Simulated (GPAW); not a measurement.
Runs of GPAW 26.7.0 on TiSi2. The structure is hexagonal, space group P6/mmm (No. 191). The conventional cell has a = 4.375 Å, b = 4.375 Å, c = 2.561 Å, α = 90.00°, β = 90.00°, γ = 120.00°. Around Ti (site symmetry 6/mmm) lie 2 Ti at 2.56 Å and 12 Si at 2.83 Å. Around Si (site symmetry -6m2) lie 5 Si at 2.53 to 2.56 Å and 6 Ti at 2.83 Å. The cell was built by a generator and needn't be a form met in nature.

```tsv
task	level	cell	k mesh	optimizer	fmax	max steps	convergence	gap on the mesh (eV)	pressure (GPa)	relaxed volume (Å³/atom)
relaxation of cell and atoms	PBE+D3(BJ)+ATM	relaxed	6 × 6 × 9	BFGS	0.02 eV/Å	60	density=1e-05 forces=0.0001	none	-0.1	(b)
relaxation of cell and atoms	PBE	relaxed	6 × 6 × 9	BFGS	0.02 eV/Å	60	density=1e-05 forces=0.0001	none	0.0	14.19
relaxation of cell and atoms	PBE+D3M(BJ)	relaxed	6 × 6 × 9	BFGS	0.02 eV/Å	60	density=1e-05 forces=0.0001	none	0.0	12.63
relaxation of cell and atoms	PBE+D3(BJ)	relaxed	6 × 6 × 9	BFGS	0.02 eV/Å	60	density=1e-05 forces=0.0001	none	-0.1	13.53
relaxation of cell and atoms	PBE+D3(op)	relaxed	6 × 6 × 9	BFGS	0.02 eV/Å	60	density=1e-05 forces=0.0001	none	-0.1	13.74
relaxation of cell and atoms	PBE+D3	relaxed	6 × 6 × 9	BFGS	0.02 eV/Å	60	density=1e-05 forces=0.0001	none	-0.1	(a)
single point	PBE	as given	7 × 7 × 10	-	-	-	-	none	0.1	-
```

Alike in all rows: potentials or basis GPAW PAW data sets (gpaw-data 1.2.1), pw; no spin polarisation; cutoff (eV) 600; smearing fermi-dirac 0.05 eV.

Task: Fill in the values left out.

Result: (a) 13.70; (b) 13.63.

Caveats: the real-space grid changes only in steps as the cell moves (some runs); pairwise dispersion overbinds metals, which lowers pressure and volume (some runs).

A k mesh can miss the band edges.

A gap of «none» marks a metal or a gap under the smearing width.

Not every run made on this cell is shown here.

Run times: 7 timed runs behind this (inputs of 3 atoms) took 20 s to 2.1 min of wall time each (median 88 s), on one thread of Arm Neoverse V2 or Intel Xeon Platinum 8488C (Sapphire Rapids). Among them: PBE single point, 20 s; PBE cell relaxation, 64 s; PBE+D3 cell relaxation, 88 s; PBE+D3(BJ) cell relaxation, 1.8 min. The times give a sense of scale, and aren't a controlled comparison. The hosts were shared with other jobs, which can slow a run.
